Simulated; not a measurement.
# Two states of TiTe

```
Ti Te
1.0
     5.90744    2.95372    2.95372
     2.95372    5.90744    2.95372
     2.95372    2.95372    5.90744
Ti Te
2 2
Direct
  0.00000 0.00000 0.00000
  0.50000 0.50000 0.50000
  0.25000 0.25000 0.25000
  0.75000 0.75000 0.75000
```

Method: PBE, with U_eff = 6.7 eV on Ti d (all-electron-ortho-atomic projectors); PAW, plane waves to 420 eV, 6×6×6 Γ-centred mesh, gaussian occupations (width 0.0116 eV), atoms fixed.

State A: Ti1 up, Ti2 up (collinear spin). State B: Ti1 up, Ti2 down (collinear spin).

Question: Compare the two self-consistent states.

Answer: State B is lower by 8.4 meV an atom at zero smearing.

```
state  free energy (meV/atom)  largest moment in a small sphere (μB)  net moment (μB/cell)  gap on mesh (eV)  pressure (GPa)  largest force (eV/Å)
    A                     8.4                                   1.74                  4.00              1.72             8.5                  0.00
    B                     0.0                                   1.75                  0.00              2.10             8.3                  0.00
```

Origin: a known structure type with other elements, at an estimated volume, so it need not be a known compound. Caveats: no spin-orbit coupling, which can shift this gap by tenths of an eV.

Time and hardware: of two timed runs behind this (inputs of 4 atoms), the shorter needed 1.8 min of wall time and the longer 2.2 min, on one thread (processor not recorded). The program was a development build.
